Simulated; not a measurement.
Two states of MgCrF6

```
Cr F Mg
1.0
     5.13576   -0.07050    0.00255
    -2.62893    4.40868   -0.00160
     0.04290   -2.91594    4.37225
Cr F Mg
1 6 1
Direct
  0.98864 0.00260 0.99234
  0.22450 0.87837 0.74983
  0.85832 0.09585 0.76657
  0.65206 0.51900 0.76279
  0.74420 0.10349 0.26081
  0.12593 0.91697 0.25828
  0.35671 0.49300 0.23632
  0.50506 0.02039 0.50558
```

The numbers come from plane-wave PAW DFT: r2SCAN, with U_eff = 6.43 eV on Cr d (all-electron-ortho-atomic projectors), 500 eV, 4×5×4 (shifted by 0.5, 0.5, 0 steps) k points, fermi-dirac occupations (width 0.1 eV). Nothing was relaxed.

State A: Cr1 down (collinear spin). State B: no moments (no spin polarisation).

Q: Which state is lower, and how do they differ?

A: State A is lower by 278.8 meV an atom at zero smearing.

```
state  free energy (meV/atom)  largest moment in a small sphere (μB)  net moment (μB/cell)  gap on mesh (eV)  pressure (GPa)  largest force (eV/Å)
    A                     0.0                                   1.68                  2.00              2.02            -0.1                  3.18
    B                   278.8                                   0.00                  0.00              2.37            -0.9                  2.72
```

Origin: a strained cell with displaced atoms, so it need not be a known compound. Caveats: an odd or shifted mesh can miss the band edges, so this level's true gap may be smaller; atoms or cell far from equilibrium.

Time and hardware: of two timed runs behind this (inputs of 8 atoms), the shorter took 3 min of wall time and the longer 3.5 min, on one thread of Arm Neoverse V1. Launch command: `dft run input.yaml --threads 1 --pin off --max-ram 2560MiB --backend cpu --events-out ev --progress --plain --runs-dir out`. The hosts were shared with other jobs. The program was a development build.
